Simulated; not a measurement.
A series in volume per atom on Ti2O3

Equation of state of a cubic crystal from periodic Kohn-Sham density functional theory without spin; pressure corrected for the finite basis. The results are calculated, by a development build.

Cell of the first row (space group Pn-3m, No. 224):
```
cell vectors (Å)
   4.6725     0.0000     0.0000
   0.0000     4.6725     0.0000
   0.0000     0.0000     4.6725
atoms (fractions of the cell vectors)
Ti  0.25000  0.25000  0.25000
Ti  0.75000  0.75000  0.25000
Ti  0.75000  0.25000  0.75000
Ti  0.25000  0.75000  0.75000
O   0.50000  0.00000  0.00000
O   0.00000  0.50000  0.00000
O   0.00000  0.00000  0.50000
O   0.50000  0.50000  0.00000
O   0.50000  0.00000  0.50000
O   0.00000  0.50000  0.50000
```

Settings of every row: formula Ti2O3; structure type cubic X2O3; functional PBE; spin treatment none; k mesh 12x12x12; occupation method fermi-dirac; occupation width 0.061225619 eV; wave cutoff 700 eV; datasets soft-1 PAW; density cutoff ratio 4.

Limits: a cubic model structure, not a phase known at ambient conditions; modest k-mesh, values are not fully converged in k.

```
row  volume per atom (Å³)  energy above lowest point (meV/atom)  pressure (GPa)
  1                10.201                                 27.85          14.523
  2                10.418                                     ?               ?
  3                10.635                                  2.83           4.307
  4                10.852                                     0          -0.045
  5                11.286                                 10.55          -7.483
```

Question: what energy above lowest point and pressure should row 2 give?

Worked fit of energy above lowest point. Take u = (V_r/V)^(2/3) − 1 with V_r = 10.744 Å³ an atom, which is twice the finite (Eulerian) strain; such expansions in the strain, on which the Birch-Murnaghan equation of state is built, carry the rest volume and the bulk modulus. The shown rows have u = 0.03518, 0.00682, -0.00665, -0.03228. Least squares give energy above lowest point = 0.671 + 209.98 × u + 15988.9 × u² meV/atom; a straight line predicts inner rows, each left out in turn, worse (root mean square 12 against 0.036 meV/atom). The rows lie off it by 0.00, -0.02, 0.02, 0.00. Its lowest point lies at u = -0.0066, or V = 10.85 Å³ an atom, and the curvature there gives the bulk modulus at fixed shape and fractions, B = (4/9)(1 + u)² E″(u)/V = 207 GPa. The withheld row has u = 0.02075, so the fit gives 0.671 + 209.98 × (0.02075) + 15988.9 × (0.02075)² = 11.91 meV/atom.

The calculation gave 11.89 meV/atom. The fit lies 0.02 meV/atom (0.072 % of the column's range) above it; its largest miss of a shown row is 0.02 meV/atom.

Worked fit of pressure. Take u = (V_r/V)^(2/3) − 1 with V_r = 10.744 Å³ an atom, which is twice the finite (Eulerian) strain; such expansions in the strain, on which the Birch-Murnaghan equation of state is built, carry the rest volume and the bulk modulus. The shown rows have u = 0.03518, 0.00682, -0.00665, -0.03228. Least squares give pressure = 2.0641 + 323.669 × u + 865.6 × u² GPa; a straight line predicts inner rows, each left out in turn, worse (root mean square 0.65 against 0.01 GPa). The rows lie off it by 0.001, -0.005, 0.005, -0.001 (root mean square 0.0036 GPa). The pressure vanishes at u = -0.0065, or V = 10.85 Å³ an atom, and there the bulk modulus at fixed shape and fractions is B = −V dP/dV = (2/3)(1 + u) dP/du = 207 GPa. The withheld row has u = 0.02075, so the fit gives 2.0641 + 323.669 × (0.02075) + 865.6 × (0.02075)² = 9.153 GPa.

The calculation gave 9.144 GPa. The fit lies 0.009 GPa (0.041 % of the column's range) above it; its largest miss of a shown row is 0.005 GPa.
